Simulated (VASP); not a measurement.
# A VASP study of CdS (Hawleyite) (LDA): structure first, properties next, part 3 of 4

What structure does CdS (Hawleyite) take at this level, and what are its properties? The start is a cell from a database of measured crystal structures.

VASP 6.6.1; LDA; plane waves and PAW (Cd, S).

So far, gap on the k-mesh (eV): step 2 (full relaxation (LDA)) 0.968; step 3 (second relaxation) 0.968. The relaxed cell has a = 5.762 Å (conventional setting).

### Step 6. Density of states (LDA)

Here the states are counted by energy and projected on the atoms. The mesh is finer than in the run before.

Contents of INCAR:

```
SYSTEM = CdS
PREC = Accurate
ENCUT = 400
EDIFF = 1E-06
NELM = 100
ISMEAR = -5
SIGMA = 0.05
LREAL = .FALSE.
ALGO = Normal
GGA = CA
NBANDS = 21
LORBIT = 11
LWAVE = .FALSE.
LCHARG = .FALSE.
KPAR = 2
NEDOS = 2001
```

Contents of POSCAR:

```
CdS
1.0
    0.0000000000      2.8808819730      2.8808819730
    2.8808819730      0.0000000000      2.8808819730
    2.8808819730      2.8808819730      0.0000000000
Cd S
1 1
Direct
    0.0000000000      0.0000000000      0.0000000000
    0.2500000000      0.2500000000      0.2500000000
```

Contents of KPOINTS:

```
Automatic mesh
0
Gamma
9 9 9
0 0 0
```

Potentials, in the order of the species: Cd and S (LDA family, release 64).

Launch:

```
mpirun -np 2 vasp_std
```

The program printed:

```text
[... set-up lines as in an earlier step ...]
 entering main loop
       N       E                     dE             d eps       ncg     rms          rms(c)
DAV:   1     0.103441441699E+03    0.10344E+03   -0.76360E+03  1534   0.638E+02
DAV:   2    -0.369037826526E+01   -0.10713E+03   -0.10042E+03  1683   0.198E+02
DAV:   3    -0.789883243955E+01   -0.42085E+01   -0.41843E+01  1766   0.412E+01
DAV:   4    -0.792042374959E+01   -0.21591E-01   -0.21589E-01  1685   0.296E+00
DAV:   5    -0.792060319642E+01   -0.17945E-03   -0.17945E-03  1757   0.252E-01    0.881E+00
DAV:   6    -0.743803034669E+01    0.48257E+00   -0.45297E-01  1958   0.907E+00    0.694E+00
DAV:   7    -0.741070562105E+01    0.27325E-01   -0.13919E-01  1755   0.214E+00    0.314E+00
DAV:   8    -0.740554469107E+01    0.51609E-02   -0.14763E-02  1650   0.121E+00    0.260E-01
DAV:   9    -0.740514554121E+01    0.39915E-03   -0.13995E-03  1779   0.497E-01    0.667E-02
DAV:  10    -0.740513691732E+01    0.86239E-05   -0.12427E-04  1711   0.118E-01    0.577E-02
DAV:  11    -0.740514552826E+01   -0.86109E-05   -0.40733E-05  1660   0.403E-02    0.269E-02
DAV:  12    -0.740514266371E+01    0.28646E-05   -0.61383E-06  1867   0.297E-02    0.847E-03
DAV:  13    -0.740514278757E+01   -0.12386E-06   -0.12438E-06  1271   0.545E-03
   1 F= -.74051428E+01 E0= -.74051428E+01  d E =0.000000E+00
```

It took 7.2 s on 2 MPI ranks of Intel Xeon 6975P-C (Granite Rapids), shared host; peak memory 0.26 GiB.

OUTCAR, selected parts (step 6):

```text
   k-points           NKPTS =     35   k-points in BZ     NKDIM =     35   number of bands    NBANDS=     21

   NELECT =      18.0000    total number of electrons

 E-fermi :   1.4612

 k-point     1 :       0.0000    0.0000    0.0000
  band No.  band energies     occupation
    ...
      5      -5.9281      2.00000
      6      -5.9281      2.00000
      7       1.4590      2.00000
      8       1.4590      2.00000
      9       1.4590      2.00000
     10       2.4290      0.00000
     11       7.8080      0.00000
     12       7.8080      0.00000
     13       7.8080      0.00000
     14      12.7380      0.00000
    ...

  Total       -0.0208508     -0.0208508     -0.0208508      0.0000000      0.0000000      0.0000000
  in kB       -0.6985964     -0.6985964     -0.6985964      0.0000000      0.0000000      0.0000000
  external PRESSURE =      -0.6985964 kB  Pullay stress =       0.0000000 kB

  FREE ENERGIE OF THE ION-ELECTRON SYSTEM (eV)
  ---------------------------------------------------
  free  energy   TOTEN  =        -7.4051427876 eV

  energy  without entropy=       -7.4051427876  energy(sigma->0) =       -7.40514279

[... 7 parts as in an earlier step ...]

[... 10 further parts left out ...]
```

Numbers from this step:

- irreducible k-points: 35
- free energy (TOTEN): -7.405 eV
- Fermi energy: 1.461 eV
- pressure: -0.06986 GPa
- gap on the k-mesh: 0.9700 eV
- least direct gap on the k-mesh: 0.9700 eV

The density of states has structure finer than the step of the table below, so its rows give means over 1 eV, whole bins alone (the curve runs from -12.0 to 8.91 eV). Peaks (eV: height): total -7.8: 23.7, -7.4: 25.9, -4.2: 4.26, 7.1: 3.79; S p -7.8: 0.776, -4.2: 1.15, -2.6: 0.701, -1.0: 0.950; Cd s -4.2: 0.906, 4.4: 0.250, 5.3: 0.271; Cd d -7.8: 20.8, -7.4: 24.5; Cd p -2.0: 0.181, 5.6: 0.176, 7.1: 0.553.

States under -12.0 eV and over 8.9 eV are left out. Table of density of states by energy, zero at the valence-band top; means over each step; values in states/eV/cell:

```
energy (eV)    total     S p     Cd s     Cd d     Cd p      S s
         -9        0       0        0        0        0        0
         -8     4.93   0.147   0.0103     4.34  0.00616  0.00346
         -7     5.04  0.0231   0.0182     4.60  0.00615   0.0790
         -6        0       0        0        0        0        0
         -5   0.0586  0.0158  0.00934  0.00147  0.00200   5.7e-4
         -4     1.40   0.375    0.266   0.0821   0.0260   0.0245
         -3    0.631   0.192   0.0519   0.0562   0.0320   0.0183
         -2     1.87   0.719   0.0369    0.131    0.136   0.0137
         -1     1.79   0.798   0.0132    0.158    0.109  0.00565
          0    0.225   0.111   6.2e-4   0.0259  0.00868   3.0e-4
          1  0.00264  3.3e-4   5.3e-4        0   1.3e-5   4.7e-4
          2   0.0646  0.0109   0.0117   6.2e-4  0.00143  0.00963
          3    0.450  0.0623   0.0869  0.00417   0.0189   0.0480
          4     1.31   0.155    0.200   0.0370   0.0812   0.0794
          5     1.11   0.179    0.177   0.0400   0.0587   0.0102
          6     1.05   0.136   0.0538   0.0403    0.110  0.00357
          7     2.09   0.206   0.0326   0.0594    0.320   0.0230
          8     1.20   0.151   0.0119   0.0446    0.158  0.00917
```

The gap on this mesh is 0.97 eV. In the top eV of the valence band the largest shares in the PAW spheres are S p 47 %, Cd d 10 % and Cd p 5 %; in the lowest eV of the conduction band, Cd s 19 %, S s 17 % and S p 14 %. The rest lies in smaller channels or between the spheres.

### Step 7. Electric field gradients (LDA)

Field gradients probe how far the charge around each nucleus departs from cubic symmetry; LASPH keeps the non-spherical terms inside the spheres.

Contents of INCAR:

```
SYSTEM = CdS
PREC = Accurate
ENCUT = 400
EDIFF = 1E-07
NELM = 100
ISMEAR = 0
SIGMA = 0.05
LREAL = .FALSE.
ALGO = Normal
GGA = CA
NBANDS = 15
LORBIT = 11
LWAVE = .FALSE.
LCHARG = .FALSE.
KPAR = 2
LEFG = .TRUE.
LASPH = .TRUE.
```

POSCAR is that of step 6.

Contents of KPOINTS:

```
Automatic mesh
0
Gamma
6 6 6
0 0 0
```

Launch:

```
mpirun -np 2 vasp_std
```

The program printed:

```text
[... set-up lines as in an earlier step ...]
 entering main loop
       N       E                     dE             d eps       ncg     rms          rms(c)
DAV:   1     0.971880576206E+02    0.97188E+02   -0.79957E+03   504   0.896E+02
DAV:   2    -0.432983512586E+01   -0.10152E+03   -0.97006E+02   592   0.250E+02
DAV:   3    -0.789879071093E+01   -0.35690E+01   -0.35642E+01   571   0.497E+01
DAV:   4    -0.791883711352E+01   -0.20046E-01   -0.20045E-01   592   0.371E+00
DAV:   5    -0.791909360149E+01   -0.25649E-03   -0.25648E-03   592   0.390E-01    0.881E+00
DAV:   6    -0.743435049051E+01    0.48474E+00   -0.81405E-01   712   0.127E+01    0.686E+00
DAV:   7    -0.740729622714E+01    0.27054E-01   -0.17174E-01   620   0.313E+00    0.317E+00
DAV:   8    -0.740228992659E+01    0.50063E-02   -0.19093E-02   515   0.184E+00    0.261E-01
DAV:   9    -0.740183418726E+01    0.45574E-03   -0.22997E-03   641   0.791E-01    0.529E-02
DAV:  10    -0.740181920447E+01    0.14983E-04   -0.19704E-04   543   0.183E-01    0.553E-02
DAV:  11    -0.740182981606E+01   -0.10612E-04   -0.39629E-05   599   0.653E-02    0.160E-02
DAV:  12    -0.740182521240E+01    0.46037E-05   -0.19135E-05   697   0.613E-02    0.647E-03
DAV:  13    -0.740182528336E+01   -0.70958E-07   -0.12801E-06   578   0.950E-03    0.144E-03
DAV:  14    -0.740182528544E+01   -0.20800E-08   -0.31459E-08   352   0.153E-03
ion   1
     0.0000000     0.0000000     0.0000000    -0.0000000    -0.0000000     0.0000000
     0.0000561     0.0000000     0.0000000    -0.0000000    -0.0000000     0.0000000
     0.0000772     0.0000000     0.0000000    -0.0000000    -0.0000000     0.0000000
     0.0001064     0.0000000     0.0000000    -0.0000000    -0.0000000     0.0000000
     0.0001465     0.0000000     0.0000000    -0.0000000    -0.0000000     0.0000000

     0.0000000     0.0000000     0.0000000    -0.0000000    -0.0000000     0.0000000
     0.0000561     0.0000000     0.0000000    -0.0000000    -0.0000000     0.0000000
     0.0000772     0.0000000     0.0000000    -0.0000000    -0.0000000     0.0000000
     0.0001064     0.0000000     0.0000000    -0.0000000    -0.0000000     0.0000000
     0.0001465     0.0000000     0.0000000    -0.0000000    -0.0000000     0.0000000

ion   2
     0.0000000    -0.0000000    -0.0000000    -0.0000000    -0.0000000     0.0000000
     0.0000369    -0.0000000    -0.0000000    -0.0000000    -0.0000000     0.0000000
     0.0000508    -0.0000000    -0.0000000    -0.0000000    -0.0000000     0.0000000
     0.0000700    -0.0000000    -0.0000000    -0.0000000    -0.0000000     0.0000000
     0.0000964    -0.0000000    -0.0000000    -0.0000000    -0.0000000     0.0000000

     0.0000000    -0.0000000    -0.0000000    -0.0000000    -0.0000000     0.0000000
     0.0000369    -0.0000000    -0.0000000    -0.0000000    -0.0000000     0.0000000
     0.0000508    -0.0000000    -0.0000000    -0.0000000    -0.0000000     0.0000000
     0.0000700    -0.0000000    -0.0000000    -0.0000000    -0.0000000     0.0000000
     0.0000964    -0.0000000    -0.0000000    -0.0000000    -0.0000000     0.0000000

   1 F= -.74018253E+01 E0= -.74018253E+01  d E =-.857697E-14
```

Run time: 4 s. Hardware: 2 MPI ranks; peak memory 0.25 GiB.

From OUTCAR (step 7):

```text
   NELECT =      18.0000    total number of electrons

 E-fermi :   1.7096

 k-point     1 :       0.0000    0.0000    0.0000
  band No.  band energies     occupation
    ...
      5      -5.9281      2.00000
      6      -5.9281      2.00000
      7       1.4619      2.00000
      8       1.4619      2.00000
      9       1.4619      2.00000
     10       2.4300      0.00000
     11       7.8087      0.00000
     12       7.8087      0.00000
     13       7.8087      0.00000
     14      12.7385      0.00000
    ...

  Total       -0.0152273     -0.0152273     -0.0152273      0.0000000      0.0000000      0.0000000
  in kB       -0.5101830     -0.5101830     -0.5101830      0.0000000      0.0000000      0.0000000
  external PRESSURE =      -0.5101830 kB  Pullay stress =       0.0000000 kB

  FREE ENERGIE OF THE ION-ELECTRON SYSTEM (eV)
  ---------------------------------------------------
  free  energy   TOTEN  =        -7.4018252854 eV

  energy  without entropy=       -7.4018252854  energy(sigma->0) =       -7.40182529

 Electric field gradients after diagonalization (V/A^2)
 (convention: |V_zz| > |V_xx| > |V_yy|)
----------------------------------------------------------------------
 ion       V_xx      V_yy      V_zz     asymmetry (V_yy - V_xx)/ V_zz
----------------------------------------------------------------------
   1      -0.002    -0.002     0.005       0.000
   2      -0.000    -0.000     0.001       0.000
----------------------------------------------------------------------

[... 10 parts as in an earlier step ...]

[... 8 further parts left out ...]
```

Numbers from this step:

```yaml
scf_cycles: 14
bands: 15
irreducible_k_points: 16
free_energy_toten: -7.402 eV
fermi_energy: 1.710 eV
pressure: -0.05102 GPa
gap_on_the_k_mesh: 0.9681 eV
least_direct_gap_on_the_k_mesh: 0.9681 eV
```

Electric field gradients, by row:

```csv
atom,Vxx (V/Å²),Vyy (V/Å²),Vzz (V/Å²),asymmetry
Cd1,-0.002,-0.002,0.005,-
S2,0,0,0.001,-
```

All gradients vanish within the noise.

The run ends at a pressure of -0.05 GPa.

### Step 8. Optical spectrum (LDA)

LOPTICS sums transitions from filled to empty bands. The mesh is finer than in the run before. NBANDS is raised for it.

Contents of INCAR:

```
SYSTEM = CdS
PREC = Accurate
ENCUT = 400
EDIFF = 1E-06
NELM = 100
ISMEAR = 0
SIGMA = 0.05
LREAL = .FALSE.
ALGO = Normal
GGA = CA
NBANDS = 25
LORBIT = 11
LWAVE = .FALSE.
LCHARG = .FALSE.
KPAR = 2
LOPTICS = .TRUE.
NEDOS = 1500
CSHIFT = 0.1
```

POSCAR is that of step 7.

Contents of KPOINTS:

```
Automatic mesh
0
Gamma
9 9 9
0 0 0
```

Launch:

```
mpirun -np 2 vasp_std
```

The program printed:

```text
[... set-up lines as in an earlier step ...]
 entering main loop
       N       E                     dE             d eps       ncg     rms          rms(c)
DAV:   1     0.104701187222E+03    0.10470E+03   -0.73271E+03  1822   0.537E+02
DAV:   2    -0.355510529805E+01   -0.10826E+03   -0.99453E+02  2126   0.174E+02
DAV:   3    -0.790161563523E+01   -0.43465E+01   -0.43231E+01  2094   0.367E+01
DAV:   4    -0.792047254234E+01   -0.18857E-01   -0.18855E-01  2096   0.244E+00
DAV:   5    -0.792060408181E+01   -0.13154E-03   -0.13154E-03  2070   0.186E-01    0.881E+00
DAV:   6    -0.743866716927E+01    0.48194E+00   -0.33699E-01  2298   0.762E+00    0.698E+00
DAV:   7    -0.741081208365E+01    0.27855E-01   -0.12187E-01  2128   0.170E+00    0.315E+00
DAV:   8    -0.740550147211E+01    0.53106E-02   -0.12838E-02  1983   0.984E-01    0.245E-01
DAV:   9    -0.740514377509E+01    0.35770E-03   -0.10857E-03  2162   0.388E-01    0.775E-02
DAV:  10    -0.740513734433E+01    0.64308E-05   -0.98521E-05  1984   0.898E-02    0.616E-02
DAV:  11    -0.740514406392E+01   -0.67196E-05   -0.34460E-05  1943   0.310E-02    0.288E-02
DAV:  12    -0.740514269055E+01    0.13734E-05   -0.26522E-06  2049   0.182E-02    0.846E-03
DAV:  13    -0.740514281121E+01   -0.12066E-06   -0.92899E-07  1305   0.387E-03
   1 F= -.74051428E+01 E0= -.74051428E+01  d E =-.181434E-10
 optical routines
 imaginary and real dielectric function
 recalculating local potential from charge density
 direction            1
 direction            2
 direction            3
```

The job ended after 9.8 s (2 MPI ranks; peak memory 0.33 GiB).

From OUTCAR (step 8):

```text
   k-points           NKPTS =     35   k-points in BZ     NKDIM =     35   number of bands    NBANDS=     25

   NELECT =      18.0000    total number of electrons

 E-fermi :   1.6570

 k-point     2 :       0.1111    0.0000    0.0000
  band No.  band energies     occupation
    ...
      5      -5.9295      2.00000
      6      -5.9295      2.00000
      7       0.5125      2.00000
      8       1.3507      2.00000
      9       1.3507      2.00000
     10       3.2027      0.00000
     11       7.5844      0.00000
     12       7.9805      0.00000
     13       7.9805      0.00000
     14      12.3711      0.00000
    ...

  Total       -0.0209483     -0.0209483     -0.0209483     -0.0000000      0.0000000      0.0000000
  in kB       -0.7018632     -0.7018632     -0.7018632     -0.0000000      0.0000000      0.0000000
  external PRESSURE =      -0.7018632 kB  Pullay stress =       0.0000000 kB

  FREE ENERGIE OF THE ION-ELECTRON SYSTEM (eV)
  ---------------------------------------------------
  free  energy   TOTEN  =        -7.4051428112 eV

  energy  without entropy=       -7.4051428112  energy(sigma->0) =       -7.40514281

 plasma frequency squared (from intraband transitions) (eV^2)
  --------------------------------------------------------------------------------------
       0.000       0.000       0.000
       0.000       0.000       0.000
       0.000       0.000       0.000

[... 10 parts as in an earlier step ...]

[... 7 further parts left out ...]
```

These are independent-particle spectra without excitons or local fields, and fine structure depends on the mesh and on CSHIFT.

Numbers from this step:

```yaml
scf_cycles: 13
bands: 25
irreducible_k_points: 35
free_energy_toten: -7.405 eV
fermi_energy: 1.657 eV
pressure: -0.07019 GPa
gap_on_the_k_mesh: 0.9700 eV
least_direct_gap_on_the_k_mesh: 0.9700 eV
```

(Part 3 of 4 ends here.)

[Lines on the potential files, build, host, timing and source positions are cut from VASP's logs without a mark.]

[Logs are printed without paths, hosts, clocks, repeated set-up lines and the standing remarks that a program may print on its own settings, such as how far it seeks lower states.]

[Hosts, paths, dates, database ids (printed as entryN), source tags and the programs' standing remarks are cut or masked in the printed files.]

[A measured line is paired with the nearest computed mode of its activity, which favours agreement.]

[In band tables of VASP the shares of atoms and orbitals are scaled to a sum of 1 inside the atoms' spheres.]
